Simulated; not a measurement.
Computed with DFT PBE, scalar-relativistic, plane waves, PAW. All cells share a 420 eV cutoff and Γ-centred k meshes spaced at most about 0.3 Å⁻¹ (about 0.25 or finer for metals, 2π included). No spin polarisation.

These are static total energies at zero pressure.

Compare these two cells of LuSi2Ge3, each relaxed at this level.

A.

```yaml
crystal:
  lattice:
    - [5.64494, 0.00000, 0.00000]
    - [-2.82247, 4.88866, 0.00000]
    - [0.00000, 0.00000, 4.28212]
  atoms:
    - { symbol: Lu, position: [0.00000, 0.00000, 0.50000] }
    - { symbol: Si, position: [0.33333, 0.66667, 0.50000] }
    - { symbol: Si, position: [0.66667, 0.33333, 0.50000] }
    - { symbol: Ge, position: [0.50000, 0.50000, 0.00000] }
    - { symbol: Ge, position: [0.50000, 0.00000, 0.00000] }
    - { symbol: Ge, position: [0.00000, 0.50000, 0.00000] }
```

B.

```yaml
crystal:
  lattice:
    - [3.42690, 1.97852, 3.08776]
    - [-3.42690, 1.97852, 3.08776]
    - [0.00000, -3.95704, 3.08776]
  atoms:
    - { symbol: Lu, position: [0.50000, 0.50000, 0.50000] }
    - { symbol: Si, position: [0.80670, 0.80670, 0.80670] }
    - { symbol: Si, position: [0.19330, 0.19330, 0.19330] }
    - { symbol: Ge, position: [0.28019, 0.71981, 0.00000] }
    - { symbol: Ge, position: [0.00000, 0.28019, 0.71981] }
    - { symbol: Ge, position: [0.71981, 0.00000, 0.28019] }
```

Question: Which form is favoured at zero pressure, and by what margin per atom?

Answer: B is lower, by 109 meV/atom. A has space group P6/mmm (No. 191), 19.7 Å³/atom and no gap on its mesh; B has space group R32 (No. 155), 20.9 Å³/atom and no gap. The shortest distance is 2.69 Å (Si–Ge) in A and 2.63 Å (Si–Ge) in B. The lower one is the more open, so pressure narrows the difference. Even the lower one lies +0.12 eV/atom against the reference forms of the elements (uncorrected), so neither is stable at this level. In A, Lu is surrounded by 6 Si at 3.26 Å and 12 Ge at 3.54 Å; Si has 6 Ge at 2.69 Å, 3 Lu at 3.26 Å and 3 Si at 3.26 Å; Ge is surrounded by 4 Si at 2.69 Å, 4 Ge at 2.82 Å and 4 Lu at 3.54 Å. In B, Lu is surrounded by 2 Si at 2.84 Å and 6 Ge at 2.93 Å; around Si lie 3 Ge at 2.63 Å, 3 Ge at 2.80 Å and 1 Lu at 2.84 Å; Ge is surrounded by 2 Si at 2.63 Å, 2 Si at 2.80 Å, 2 Lu at 2.93 Å and 4 Ge at 3.15–3.33 Å. Both come from invented guesses.

Cells relaxed within their symmetry can be saddle points.
